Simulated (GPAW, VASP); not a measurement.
This is a calculation of CrBr2 for VASP 6.6.1. Measurements of this composition are mostly on another form, of space group No. 12.

The input INCAR:

```
SYSTEM = CrBr2
ALGO = Normal
EDIFF = 1E-6
ENCUT = 520
GGA = PE
ISIF = 2
ISMEAR = 0
ISPIN = 2
LASPH = .True.
LCHARG = .True.
LDAU = .True.
LDAUJ = 0 0
LDAUL = 2 -1
LDAUPRINT = 1
LDAUTYPE = 2
LDAUU = 6 0
LELF = .True.
LMAXMIX = 4
LORBIT = 11
LREAL = .False.
LVHAR = .True.
LWAVE = .False.
MAGMOM = -2.34 0 0
NBANDS = 24
NELM = 120
PREC = Accurate
SIGMA = 0.05
```

File KPOINTS:

```
k-points
0
Gamma
  5 5 5
  0 0 0
```

File POSCAR:

```
CrBr2
1.0
    0.0000000000      3.3075303600      3.3075303600
    3.3075303600      0.0000000000      3.3075303600
    3.3075303600      3.3075303600      0.0000000000
Cr Br
1 2
Direct
    0.0000000000      0.0000000000      0.0000000000
    0.2500000000      0.2500000000      0.2500000000
    0.7500000000      0.7500000000      0.7500000000
```

Potentials or basis: VASP PAW PBE potentials, release 64 (Cr_pv, Br).

The run is started by

```bash
$ cat potpaw_PBE.64/Cr_pv/POTCAR potpaw_PBE.64/Br/POTCAR > POTCAR
$ mpirun -np 1 vasp_std > vasp.out
```

Set up the same calculation for GPAW 26.7.0 (ASE script). Potentials or basis there: GPAW PAW data sets (gpaw-data 1.2.1), cutoff 600 eV.

As run (cutoffs and basis follow the program's own potentials, and thresholds, step limits or extra output files can differ):

Contents of run.py:

```python
from ase.dft.bandgap import bandgap
from ase.io import read, write
from ase.units import GPa
from gpaw import GPAW, PW

atoms = read('POSCAR')
atoms.set_initial_magnetic_moments([-2.34, 0.0, 0.0])

calc = GPAW(mode=PW(600),
            xc='PBE',
            kpts={'size': (5, 5, 5), 'gamma': True},
            occupations={'name': 'methfessel-paxton', 'order': 0, 'width': 0.05},
            setups={'Cr': ':d,6.0'},
            nbands=21,
            convergence={'density': 1e-05, 'energy': 1e-05},
            maxiter=150,
            txt='gpaw.txt')
atoms.calc = calc
energy = atoms.get_potential_energy()
forces = atoms.get_forces()
stress = atoms.get_stress()
calc.write('gs.gpw')
write('result.traj', atoms)
print(f'Energy: {energy:.6f} eV')
print('Forces (eV/A):')
print(forces.round(4))
print('Stress (GPa):', (stress / GPa).round(3))
print('Moments:', calc.get_magnetic_moments().round(3))
print('Fermi level:', round(calc.get_fermi_level(), 4), 'eV')
print(f'Gap: {bandgap(calc)[0]:.4f} eV, direct: {bandgap(calc, direct=True)[0]:.4f} eV')
```

The input POSCAR:

```
CrBr2
1.0
    0.0000000000      3.3075303600      3.3075303600
    3.3075303600      0.0000000000      3.3075303600
    3.3075303600      3.3075303600      0.0000000000
Cr Br
1 2
Direct
    0.0000000000      0.0000000000      0.0000000000
    0.2500000000      0.2500000000      0.2500000000
    0.7500000000      0.7500000000      0.7500000000
```

Potentials or basis: GPAW PAW data sets (gpaw-data 1.2.1), pw.

Run with:

```bash
$ OMP_NUM_THREADS=1 python run.py
```

Both were run:

|  | VASP | GPAW |
| --- | --- | --- |
| Pressure | 4.5 GPa | 5.0 GPa |
| Net moment | -4.00 μB per cell | -4.00 μB per cell |

The potentials hold 26 and 20 valence electrons a cell.

The magnetic state is the one that the start led to; the real crystal's order can differ.

How U acts hangs on each program's projectors.

Pressure is positive in compression.

Wall times: PBE+U single point in GPAW, 17 s on one thread of Intel Xeon 6975P-C (Granite Rapids). The hosts were shared with other jobs.
